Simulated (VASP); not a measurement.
SrO, 8 atoms in the cell. The cell holds a slab with vacuum, 8 atoms: a = 3.627 Å, b = 3.627 Å, c = 21.695 Å, α = 90.00°, β = 90.00°, γ = 90.00°. The cell was built by a generator and needn't be a form met in nature.

| Property | Result |
| --- | --- |
| Program | VASP 6.6.1 |
| Task | work function |
| Functional | PBE |
| Potentials or basis | VASP PAW PBE potentials, release 64 (Sr_sv, O) |
| Cutoff | 520 eV |
| k mesh | 7 × 7 × 1 |
| Occupations | gaussian, width 0.03 eV |
| Spin | no spin polarisation |
| Dipole correction | yes |
| Further INCAR settings | ALGO = Fast; EDIFF = 1e-06 |

Potentials or basis: VASP PAW PBE potentials, release 64 (Sr_sv, O).

Launch:

```bash
$ cat potpaw_PBE.64/Sr_sv/POTCAR potpaw_PBE.64/O/POTCAR > POTCAR
$ mpirun -np 2 vasp_std > vasp.out
```

Hardware: 2 MPI ranks on Intel(R) Xeon(R) Platinum 8175M CPU @ 2.50GHz (Skylake/Cascade Lake), with other jobs on the host.

Problem. How long does it take, and how much memory?

Solution. Wall time 4.8 min on 2 MPI ranks on Intel(R) Xeon(R) Platinum 8175M CPU @ 2.50GHz (Skylake/Cascade Lake) (shared host), peak memory 0.39 GiB a rank. Counts: scf iterations 28, k points 10.
